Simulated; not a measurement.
Computed with DFT PBE, scalar-relativistic, plane waves, PAW. Settings: cutoff 420 eV, Γ-centred meshes spaced at most about 0.3 Å⁻¹, and about 0.25 Å⁻¹ or finer for metals (2π included), Gaussian smearing. No spin polarisation.

These are static total energies at zero pressure.

Two relaxed structures of InSbTe3:

A.

```xyz
5
Lattice="-2.9248 3.0641 4.8967 2.9248 -3.0641 4.8967 2.9248 3.0641 -4.8967" Properties=species:S:1:pos:R:3 pbc="T T T"
In    0.0000    0.0000    0.0000
Sb    0.0000    0.0000    4.8967
Te    0.0000    3.0641    1.4475
Te    2.9248    0.0000    3.4492
Te    2.9248    0.0000    0.0000
```

B.

```xyz
5
Lattice="4.3254 0.0000 0.0000 -2.1627 3.7459 0.0000 0.0000 0.0000 10.5334" Properties=species:S:1:pos:R:3 pbc="T T T"
In    0.0000    0.0000    2.0134
Sb    2.1627    1.2486    8.5891
Te    0.0000    2.4973    0.0500
Te    2.1627    1.2486    3.5139
Te    0.0000    0.0000    6.9005
```

**Question.** Which would you expect to be lower, and how large is the difference?

**Answer.** B is lower, by 213 meV/atom. A has space group Immm (No. 71), 35.1 Å³/atom and no gap on its mesh; B has space group P3m1 (No. 156), 34.1 Å³/atom and no gap. Counting Te atoms around In and Sb (those within 1.25 times the shortest such distance or 1.15 times the sum of covalent radii, 1.27 where that leaves under three; a plus sign parts nearer from farther groups), A has In 2+4, Sb 6 and B has In 3+3, Sb 6. A holds Te–Te pairs (shortest 2.89 Å); in B the shortest Te–Te distance is 4.21 Å. In A, In has 2 Te at 2.92 Å and 4 Te at 3.39 Å; Sb is surrounded by 2 Te at 3.06 Å and 4 Te at 3.26 Å; around Te on a site of symmetry mm2 lie 1 Te at 2.89 Å, 2 Sb at 3.26 Å, 2 In at 3.39 Å and 1 Te at 3.45 Å; 1 more site not described. In B, around In lie 3 Te at 2.91 Å and 3 Te at 3.18 Å; Sb is surrounded by 3 Te at 3.01 Å and 3 Te at 3.20 Å; around Te on its first site lie 3 In at 3.18 Å and 3 Sb at 3.20 Å; 2 more sites not described. Both come from invented guesses.

Weakly bound directions are ill-defined at this level, which has no dispersion term (P3m1), and this can change margins and order among such cells. These runs have no spin–orbit coupling, which can matter for Sb and Te. Cells relaxed within their symmetry can be saddle points.
